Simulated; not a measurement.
An input:

```yaml
crystal:
  lattice:
    - [2.8997593825, 0.0, 0.0]
    - [-1.4498796912, 2.5112652902, 0.0]
    - [0.0, 0.0, 8.7466674153]
  atoms:
    - { symbol: Mn, position: [0.0, 1.0, 1.0], spin: 3.68 }
    - { symbol: Mn, position: [0.0, 1.0, 0.5], spin: 3.68 }
    - { symbol: Mn, position: [0.3333333333, 0.6666666667, 0.25], spin: -3.689 }
    - { symbol: Mn, position: [0.6666666667, 0.3333333333, 0.75], spin: -3.689 }
hamiltonian:
  xc: r2scan
  pseudopotentials:
    kind: paw
    paw:
      Mn: "pseudopotentials/Mn.paw"
basis:
  ecutwfc: 500
  fft_grid_basis: typed
kpoints:
  mp_grid: { grid: [14, 14, 4], shift: [0, 0, 0] }
magnetization:
  spin_polarized: true
scf:
  occupations: { method: fermi_dirac, width: 0.05 }
  lower_state_search: "off"
output:
  stress: true
```

Output

```
Engine: dft, x86_64-unknown-linux-gnu
Pseudopotentials: kind: paw
Pseudopotential: Mn, paw, valence charge 15, recommended cutoff 500 eV (meta_gga) 
Functional definition: r2SCAN
  parameter k0 = 0.174
  parameter k1 = 0.065
  parameter a1 = 4.9479
  exchange = r2scan_x(k0 = k0, k1 = k1, a1 = a1)
  correlation = r2scan_c
Crystal: 4 atoms, lattice volume = 63.694 Å³
Basis set: ecut = 500 eV, 1591 PW (Γ), exchange–correlation on 96×96×256 points (64 copies of the dense FFT grid, shifted against one another)
Bands: 45, of which v1, the nominal top of the filled ones, is band 30 counted from 1 (29 counted from 0)
Symmetry: 24 space group operations
Space group: P63/mmc (ITA 194), of the structure as read, at distance tolerance 4.0e-5 Å
Magnetic group: BNS 194.263 (UNI 1493), of the structure as read, at distance tolerance 4.0e-5 Å
k-points: 72 of 784
Non-local potential: Mn, projectors of the file, l = 0: 3, l = 1: 2, l = 2: 3, l = 3: 1
PAW form: soft (Blöchl's): semilocal exchange-correlation on the pseudo side does not see the compensation charge
PAW frozen core: Mn, regenerated for the run's functional (the file was generated under x = pbe(κ = 0.804, μ = 0.2195149727645171), c = pbe(β = 0.06672455060314922))
PAW one-centre angular grid: Mn, 590 points (default); XC on 160 Gauss nodes
Initial density: superposition of atomic densities (chi_scale 0.1, normalization cell)
Starting moments: Σ|m| = 14.738 μB on 4 of 4 sites
Initial wavefunctions: pseudopotential atomic-orbital guess
Functional: x = r2scan, c = r2scan; τ floored in thin density (d = 2e-4 eV/Å³)
iter 1 solved again at ethr=3.02e-4 eV; its pass at ethr=3.10e-3 eV (dr2=1.81e-1 eV) is discarded
SCF iter   1: F=-15615.063729 eV  HF=-15614.569799 eV  |F-HF|=4.94e-1  |Δ(HF+E_count)|=         —  Δρ=2.97e-2 (↑2.97e-2 ↓2.94e-2)  dr2=1.82e-1  dr2_τ=1.54e-2  dr2_m=4.45e-1  M=-0.048 μB ∫|m|=15.285 μB  β_m=0.30  ethr=3.02e-4  ⟨swp⟩=2.3  Hψ=31613  notcnv=0
Mixer restart at iter 1: flushing history
spin=Collinear: Kerker preconditioning applied to the charge; magnetization (m = ρ↑ − ρ↓) channel mixes plain (no charge-response kernel on spin).
spin-set hold released at iteration 1 (the charge has settled, or the pull on large starting moments outlasts its swing): the magnetisation degrees of freedom join the quasi-Newton model from the next iteration; the mixer history was flushed
SCF iter   2: F=-15615.233144 eV  HF=-15614.977039 eV  |F-HF|=2.56e-1  |Δ(HF+E_count)|=   4.07e-1  Δρ=2.64e-2 (↑2.55e-2 ↓2.64e-2)  dr2=8.33e-2  dr2_τ=6.74e-3  dr2_m=3.53e-1  M=-0.037 μB ∫|m|=15.482 μB  β_m=0.40  ethr=3.02e-4  ⟨swp⟩=3.0  Hψ=11663  notcnv=0  κ⁻¹=1.0e0(r=1)
SCF iter   3: F=-15615.324666 eV  HF=-15615.209738 eV  |F-HF|=1.15e-1  |Δ(HF+E_count)|=   2.33e-1  Δρ=1.64e-2 (↑1.64e-2 ↓1.60e-2)  dr2=4.47e-2  dr2_τ=2.74e-3  dr2_m=1.33e-1  M=-0.045 μB ∫|m|=15.753 μB  β_m=0.48  ethr=1.39e-4  ⟨swp⟩=2.1  Hψ=11514  notcnv=0  defer=388  κ⁻¹=4.2e-1(r=2)
SCF iter   4: F=-15615.382736 eV  HF=-15615.372675 eV  |F-HF|=1.01e-2  |Δ(HF+E_count)|=   1.63e-1  Δρ=2.73e-3 (↑2.62e-3 ↓2.73e-3)  dr2=1.08e-2  dr2_τ=1.95e-4  dr2_m=9.16e-4  M=-0.062 μB ∫|m|=16.137 μB  β_m=1.20  ethr=7.46e-5  ⟨swp⟩=2.8  Hψ=13277  notcnv=0  defer=510  κ⁻¹=1.3e-2(r=3)
SCF iter   5: F=-15615.387639 eV  HF=-15615.382144 eV  |F-HF|=5.49e-3  |Δ(HF+E_count)|=   9.47e-3  Δρ=1.95e-3 (↑1.95e-3 ↓1.76e-3)  dr2=5.59e-3  dr2_τ=3.27e-5  dr2_m=7.37e-4  M=-0.066 μB ∫|m|=16.165 μB  β_m=1.20  ethr=1.80e-5  ⟨swp⟩=2.0  Hψ=10855  notcnv=0  defer=652  κ⁻¹=3.9e-3(r=4)
SCF iter   6: F=-15615.390364 eV  HF=-15615.388789 eV  |F-HF|=1.57e-3  |Δ(HF+E_count)|=   6.64e-3  Δρ=9.45e-4 (↑9.45e-4 ↓8.74e-4)  dr2=2.56e-3  dr2_τ=8.28e-6  dr2_m=1.13e-5  M=-0.069 μB ∫|m|=16.233 μB  β_m=1.20  ethr=9.32e-6  ⟨swp⟩=2.0  Hψ=10191  notcnv=0  defer=652  κ⁻¹=1.8e-3(r=5)
SCF iter   7: F=-15615.391328 eV  HF=-15615.390065 eV  |F-HF|=1.26e-3  |Δ(HF+E_count)|=   1.28e-3  Δρ=7.12e-4 (↑6.12e-4 ↓7.12e-4)  dr2=7.47e-4  dr2_τ=8.27e-6  dr2_m=1.67e-5  M=-0.070 μB ∫|m|=16.268 μB  β_m=1.20  ethr=4.26e-6  ⟨swp⟩=2.0  Hψ=11808  notcnv=0  defer=652  κ⁻¹=5.6e-4(r=6)
SCF iter   8: F=-15615.391525 eV  HF=-15615.390830 eV  |F-HF|=6.94e-4  |Δ(HF+E_count)|=   7.65e-4  Δρ=3.99e-4 (↑3.99e-4 ↓3.85e-4)  dr2=1.88e-4  dr2_τ=4.04e-6  dr2_m=5.52e-6  M=-0.068 μB ∫|m|=16.267 μB  β_m=1.20  ethr=1.25e-6  ⟨swp⟩=2.0  Hψ=9267  notcnv=0  defer=652  κ⁻¹=1.5e-4(r=7)
SCF iter   9: F=-15615.391627 eV  HF=-15615.391557 eV  |F-HF|=6.95e-5  |Δ(HF+E_count)|=   7.27e-4  Δρ=1.57e-4 (↑1.57e-4 ↓1.19e-4)  dr2=2.40e-5  dr2_τ=5.36e-7  dr2_m=2.28e-6  M=-0.067 μB ∫|m|=16.253 μB  β_m=1.20  ethr=3.14e-7  ⟨swp⟩=2.0  Hψ=10848  notcnv=0  defer=652  κ⁻¹=3.0e-5(r=8)
SCF iter  10: F=-15615.391664 eV  HF=-15615.391611 eV  |F-HF|=5.35e-5  |Δ(HF+E_count)|=   5.35e-5  Δρ=1.28e-4 (↑1.28e-4 ↓1.20e-4)  dr2=9.20e-6  dr2_τ=2.72e-7  dr2_m=2.06e-6  M=-0.067 μB ∫|m|=16.253 μB  β_m=1.20  ethr=3.99e-8  ⟨swp⟩=2.1  Hψ=9854  notcnv=0  defer=652  κ⁻¹=1.0e-5(r=8)
SCF iter  11: F=-15615.391676 eV  HF=-15615.391662 eV  |F-HF|=1.36e-5  |Δ(HF+E_count)|=   5.14e-5  Δρ=6.91e-5 (↑6.91e-5 ↓6.29e-5)  dr2=4.68e-6  dr2_τ=9.13e-8  dr2_m=1.37e-7  M=-0.066 μB ∫|m|=16.257 μB  β_m=1.20  ethr=1.53e-8  ⟨swp⟩=2.2  Hψ=10220  notcnv=0  defer=652  κ⁻¹=1.0e-5(r=8)
SCF iter  12: F=-15615.391677 eV  HF=-15615.391676 eV  |F-HF|=1.79e-6  |Δ(HF+E_count)|=   1.34e-5  Δρ=3.49e-5 (↑3.49e-5 ↓3.29e-5)  dr2=1.67e-6  dr2_τ=1.82e-8  dr2_m=4.67e-8  M=-0.066 μB ∫|m|=16.256 μB  β_m=1.20  ethr=7.80e-9  ⟨swp⟩=2.0  Hψ=10087  notcnv=0  defer=652  κ⁻¹=7.2e-5(r=8)
SCF iter  13: F=-15615.391678 eV  HF=-15615.391678 eV  |F-HF|=2.43e-7  |Δ(HF+E_count)|=   2.06e-6  Δρ=1.41e-5 (↑1.41e-5 ↓1.37e-5)  dr2=2.33e-7  dr2_τ=7.16e-9  dr2_m=1.10e-8  M=-0.066 μB ∫|m|=16.256 μB  β_m=1.20  ethr=2.78e-9  ⟨swp⟩=2.0  Hψ=10068  notcnv=0  defer=652  κ⁻¹=2.1e-5(r=8)
SCF iter  14: F=-15615.391678 eV  HF=-15615.391678 eV  |F-HF|=2.74e-7  |Δ(HF+E_count)|=   2.25e-7  Δρ=7.63e-6 (↑7.63e-6 ↓7.20e-6)  dr2=5.65e-8  dr2_τ=2.23e-9  dr2_m=2.13e-9  M=-0.066 μB ∫|m|=16.256 μB  β_m=1.20  ethr=1.67e-10  ⟨swp⟩=4.0  Hψ=20102  notcnv=0  κ⁻¹=1.1e-5(r=8)
SCF iter  15: F=-15615.391678 eV  HF=-15615.391678 eV  |F-HF|=7.42e-8  |Δ(HF+E_count)|=   2.47e-7  Δρ=4.58e-6 (↑4.43e-6 ↓4.58e-6)  dr2=3.83e-8  dr2_τ=4.52e-10  dr2_m=5.39e-10  M=-0.066 μB ∫|m|=16.256 μB  ethr=9.42e-11  ⟨swp⟩=4.0  Hψ=18987  notcnv=0
SCF 1 converged in 15 iterations: F = -15615.391678 eV  dr2 = 3.83e-8
this state was not tested for a lower state beside it, because the mixer in use, unlike msr1, does not test its closes by its own steps (another_mixer; see scf.mixing.algorithm and scf.lower_state_search)
SCF converged after 15 iterations
Magnetization: -0.0658 μB (29.9671 up, 30.0329 down)
Absolute magnetization: 16.2557 μB (∫|ρ↑−ρ↓|, with the PAW one-centre terms)
Spin contamination: 7.7643 ħ² per cell (⟨S²⟩ above its minimum at these occupations)
Per-site moments (μB) at R_I (Å): [(3.846793405564308, 1.1360148213985233), (3.846793405564311, 1.1360148213985233), (-3.8725318069514887, 1.1360148213985235), (-3.872531806951486, 1.1360148213985233)]
Free energy (F): -15615.391678 eV
Harris-Foulkes:  -15615.391678 eV  (|F-HF|=7.42e-8)
Internal energy: -15615.376071 eV  (E = F + TS)
E sigma→0 (E₀):  -15615.383875 eV
Entropy (-TS):   -0.015607 eV (-3.902 meV/atom)
Fermi energy:    13.706238 eV
--- Per-component energies (eV) ---
  E_band       = -1127.564913
  E_kinetic    = 1195.759795
  E_local      = -7922.583688  (includes V_loc(G=0)·N_el)
  E_nonlocal   = 994.344025
  E_hartree    = 3235.978570
  E_xc         = -431.307873
  E_vxc        = -635.342788  (∫ρ·V_xc dr)
  E_paw        = -5253.451995  (= ΣΔE_a)
  E_vpaw       = -1275.810608  (= ΣTr[D̂ρ^β])
  E_aug_tail   = -0.000017  (compensation charges beyond the density's cutoff)
  E_vtau       = 44.094861  (kinetic-family band-sum trace: ∫τ·v_τ [+ j·A + Jᵃ·Aᵃ] dr)
  E_ewald      = -7432.982716
  E_core_change = -1.132172  (= ΣΔE_core)
  E_smearing   = -0.015607  (= −TS)
  E_closure    = 0.000000  (closes the sum)
  Σ components = -15615.391678   (vs F -15615.391678, Δ=0.00e0)
--- Stress (GPa, compression-positive) ---
       -4.882445      -0.000000      -0.000000
       -0.000000      -4.882445       0.000000
       -0.000000       0.000000      -4.270766
  P = ⅓ Tr σ = -4.6786 GPa (-46.786 kbar)
```

Launched by

```sh
dft run input.yaml --threads 1 --pin off --max-ram 3584MiB --backend cpu --events-out ev --progress --plain --runs-dir out
```

On 1 thread of Intel(R) Xeon(R) Platinum 8259CL CPU @ 2.50GHz (Skylake/Cascade Lake) (shared host) this took about 100 s of wall time and 100 s of CPU time.
